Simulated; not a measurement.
The calculation used DFT PBE, scalar-relativistic, plane waves, PAW. Settings: cutoff 420 eV, Γ-centred meshes spaced at most about 0.3 Å⁻¹, and about 0.25 Å⁻¹ or finer for metals (2π included), Gaussian smearing. No spin polarisation.

All energies are static (0 K, no zero-point motion).

Compare these two cells of Ge3Cl, each relaxed at this level.

A.

```yaml
crystal:
  lattice:
    - [0.00000, 3.40642, 3.40642]
    - [3.40642, 0.00000, 3.40642]
    - [3.40642, 3.40642, 0.00000]
  atoms:
    - { symbol: Ge, position: [0.50000, 0.50000, 0.50000] }
    - { symbol: Ge, position: [0.25000, 0.25000, 0.25000] }
    - { symbol: Ge, position: [0.75000, 0.75000, 0.75000] }
    - { symbol: Cl, position: [0.00000, 0.00000, 0.00000] }
```

B.

```yaml
crystal:
  lattice:
    - [-1.91459, 1.91459, 6.04412]
    - [1.91459, -1.91459, 6.04412]
    - [1.91459, 1.91459, -6.04412]
  atoms:
    - { symbol: Ge, position: [0.50000, 0.50000, 0.00000] }
    - { symbol: Ge, position: [0.25000, 0.75000, 0.50000] }
    - { symbol: Ge, position: [0.75000, 0.25000, 0.50000] }
    - { symbol: Cl, position: [0.00000, 0.00000, 0.00000] }
```

Task: Which is lower in energy, and by how much?

Result: A is lower, by 51 meV/atom. A has the BiF3 (D0_3) type, space group Fm-3m (No. 225), 19.8 Å³/atom and no gap on its mesh; B has space group I4/mmm (No. 139), 22.2 Å³/atom and no gap. Counting Ge atoms around Cl (those within 1.25 times the shortest such distance or 1.15 times the sum of covalent radii; a plus sign parts nearer from farther groups; the shortest distance is added where it is long for a bond), A has Cl 8+6 from 3.0 Å and B has Cl 4 from 2.7 Å. Even the lower one lies +0.20 eV/atom against the reference forms of the elements (uncorrected), so neither is stable at this level. Both come from invented guesses. The lowest form computed isn't among them: it has space group P6_3/mmc (No. 194), 23.4 Å³/atom and lies 75 meV/atom below the best shown.

No dispersion correction is applied, so the spacing and binding between layers, chains or molecules are poorly described (I4/mmm), and this can change margins and order among such cells. In Fm-3m, I4/mmm an odd number of electrons in the primitive cell allows no gap without spin; a larger cell or a magnetic state could open one. Cells relaxed within their symmetry can be saddle points. Some structure types and database cells were kept out of the candidates from the start, so a known form may be missing.
